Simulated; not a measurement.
All numbers below come from DFT PBE, scalar-relativistic, plane waves, PAW. All cells share a 420 eV cutoff and Γ-centred k meshes spaced at most about 0.3 Å⁻¹ (about 0.25 or finer for metals, 2π included). No spin polarisation.

Each guess is relaxed in cell and atoms at zero pressure, on a coarse mesh first where it starts far from rest and then on a converged one. The steps can't lower the symmetry of the start, but it can rise. Energies are static (0 K, no zero-point motion).

Two unrelaxed guesses for Hf5Te:

A.

```xyz
6
Lattice="3.8210 2.2060 2.9975 -3.8210 2.2060 2.9975 0.0000 -4.4121 2.9975" Properties=species:S:1:pos:R:3 pbc="T T T"
Hf    0.0000    0.0000    1.3037
Hf    0.0000    0.0000    7.6890
Hf    1.9105   -1.1030    2.9975
Hf    0.0000    2.2060    2.9975
Hf   -1.9105   -1.1030    2.9975
Te    0.0000    0.0000    4.4963
```

B.

```xyz
6
Lattice="5.8847 0.0000 0.0000 -2.9424 5.0963 0.0000 0.0000 0.0000 4.6510" Properties=species:S:1:pos:R:3 pbc="T T T"
Hf    2.9424    0.0000    2.3255
Hf    1.4712    2.5482    2.3255
Hf   -1.4712    2.5482    2.3255
Hf    0.0000    3.3976    0.0000
Hf    2.9424    1.6988    0.0000
Te    0.0000    0.0000    0.0000
```

Problem. Where do they end, and which end is lower?

Solution. A ends lower, by 0.57 eV/atom. A: R-3m at 25.3 Å³/atom → R-3m at 23.0 Å³/atom; B: P6/mmm at 23.2 Å³/atom → P6/mmm (CaCu5 type) at 25.3 Å³/atom. Counting Hf atoms around Te (those within 1.25 times the shortest such distance or 1.15 times the sum of covalent radii; a plus sign parts nearer from farther groups), the end of A has Te 6+6 and the end of B has Te 6+12. End of A. Conventional cell: a = 5.867 Å, c = 13.884 Å. Around Hf on a site of symmetry 3m lie 10 Hf at 3.20–3.47 Å, 3 Te at 3.46 Å and 3 Hf at 3.68 Å; Hf on a site of symmetry 2/m has 2 Te at 2.87 Å, 4 Hf at 2.93 Å and 6 Hf at 3.34–3.47 Å; Te is surrounded by 6 Hf at 2.87 Å and 6 Hf at 3.46 Å. End of B. Conventional cell: a = 5.976 Å, c = 4.908 Å. Hf on a site of symmetry mmm is surrounded by 8 Hf at 2.99–3.00 Å and 4 Te at 3.87 Å; Hf on a site of symmetry -6m2 has 6 Hf at 3.00 Å, 3 Hf at 3.45 Å and 3 Te at 3.45 Å; Te is surrounded by 6 Hf at 3.45 Å and 12 Hf at 3.87 Å.

Ends held by symmetry can be saddle points. These runs have no spin–orbit coupling, which can matter for Hf and Te.
